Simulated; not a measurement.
The calculation used an electronic-structure code, DFT PBE, scalar-relativistic, plane waves, PAW. Settings: cutoff 420 eV, Γ-centred meshes spaced at most about 0.3 Å⁻¹, and about 0.25 Å⁻¹ or finer for metals (2π included), Gaussian smearing. No spin polarisation in the final relaxations.

Each of these unrelaxed guesses is relaxed in cell and atoms within its symmetry. A guess keeps its type if space group and coordination stay and the shape of the cell changes little (axis ratios within about 15 %, angles within 6°); the volume may change.

1. ScAl3N4

```
CELL_PARAMETERS angstrom
3.35122 0.00000 0.00000
0.00000 3.35122 0.00000
0.00000 0.00000 9.47868
ATOMIC_POSITIONS crystal
Sc 0.50000 0.50000 0.50000
Al 0.00000 0.00000 0.75000
Al 0.50000 0.50000 0.00000
Al 0.00000 0.00000 0.25000
N 0.00000 0.00000 0.00000
N 0.50000 0.50000 0.25000
N 0.00000 0.00000 0.50000
N 0.50000 0.50000 0.75000
```

2. Al3Pt

```
CELL_PARAMETERS angstrom
4.19893 0.00000 0.00000
0.00000 4.19893 0.00000
0.00000 0.00000 4.09924
ATOMIC_POSITIONS crystal
Al 0.00000 0.50000 0.42757
Al 0.50000 0.00000 0.57243
Al 0.50000 0.50000 0.50000
Pt 0.00000 0.00000 0.00000
```

Question: Which guesses survive the relaxation?

Answer: Guess 1 keeps its type.

```csv
guess,kept,start group,end group,V start (Å³/atom),V end,"b/a and c/a, end over start",nearest neighbours start,nearest neighbours end
1,yes,P4/mmm,P4/mmm,13.3,9.3,"1.00, 0.98","Al 6, N 6, Sc 6","Al 6, N 6, Sc 6"
2,no,P-4m2,P4/mmm,18.1,17.7,-,"Al 2/4, Pt 4","Al 8/10, Pt 6"
```

Neighbours count within 15 % of an atom's shortest distance; end groups are read at 0.02 Å (0.05 Å in metals).

Spin–orbit coupling, which can matter for Pt, is left out. Cells relaxed within their symmetry can be saddle points.

In counts of neighbours, a slash parts the counts of unlike sites.

Time and hardware: of two of the runs behind this (PBE cell relaxation; inputs of 4 to 8 atoms), the shorter took 16 s of wall time and the longer 2.7 min, on one thread of Intel Xeon 6975P-C (Granite Rapids) or Intel Xeon at 2.5 GHz (Skylake/Cascade Lake). Launch command: `dft run input.yaml --threads 1 --pin off --max-ram 2560MiB --backend cpu --events-out ev --progress --plain --runs-dir out`. The hosts were shared, so the times are rough. The program was a development build.
